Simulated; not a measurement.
Method: DFT PBE, scalar-relativistic, plane waves, PAW. Settings: cutoff 420 eV, Γ-centred meshes spaced at most about 0.3 Å⁻¹, and about 0.25 Å⁻¹ or finer for metals (2π included), Gaussian smearing. No spin polarisation.

These are static total energies at zero pressure.

Question: Order these relaxed structures of Te4W by energy, lowest first, with the energy over the lowest of them.
A.

```xyz
5
Lattice="3.8851 0.0000 0.0000 0.0000 3.8851 0.0000 0.0000 0.0000 10.4041" Properties=species:S:1:pos:R:3 pbc="T T T"
Te    1.9425    1.9425    3.6909
Te    1.9425    1.9425    6.7132
Te    0.0000    0.0000    0.0000
Te    1.9425    1.9425    0.0000
W     0.0000    0.0000    5.2020
```

B.

```xyz
10
Lattice="6.7065 0.0000 0.0000 0.0000 6.7065 0.0000 0.0000 0.0000 6.8073" Properties=species:S:1:pos:R:3 pbc="T T T"
Te    5.7823    2.0786    3.4037
Te    0.9242    2.0786    0.0000
Te    2.0786    5.7823    0.0000
Te    0.9242    4.6279    3.4037
Te    2.0786    0.9242    3.4037
Te    4.6279    5.7823    3.4037
Te    4.6279    0.9242    0.0000
Te    5.7823    4.6279    0.0000
W     0.0000    0.0000    5.1055
W     0.0000    0.0000    1.7018
```

C.

```xyz
5
Lattice="5.2940 0.0000 0.0000 0.0000 5.2940 0.0000 0.0000 0.0000 5.2940" Properties=species:S:1:pos:R:3 pbc="T T T"
Te    0.0000    0.0000    0.0000
Te    2.6470    2.6470    0.0000
Te    2.6470    0.0000    2.6470
Te    0.0000    2.6470    2.6470
W     2.6470    2.6470    2.6470
```

Answer: B (0 meV/atom), C (477 meV/atom), A (769 meV/atom). Forms: B P4/mcc; C Pm-3m; A P4/mmm. Counting Te atoms around W (those within 1.25 times the shortest such distance or 1.15 times the sum of covalent radii): B has W 8; C has W 6; A has W 8. A holds Te–Te nets (shortest 2.75 Å) (bonds between like non-metal atoms; other contacts aren't counted). All come from invented guesses. The lowest form computed isn't among them: it has space group P-1 (No. 2), 30.8 Å³/atom and lies 62 meV/atom below the best shown. Even the lowest of the cells shown lies +0.08 eV/atom against the elements.

No dispersion correction is applied, so the spacing and binding between layers, chains or molecules are poorly described (P4/mmm), and this can change margins and order among such cells. Spin–orbit coupling, which can matter for Te and W, is left out. Cells relaxed within their symmetry can be saddle points. Some structure types and database cells were kept out of the candidates from the start, so a known form may be missing.
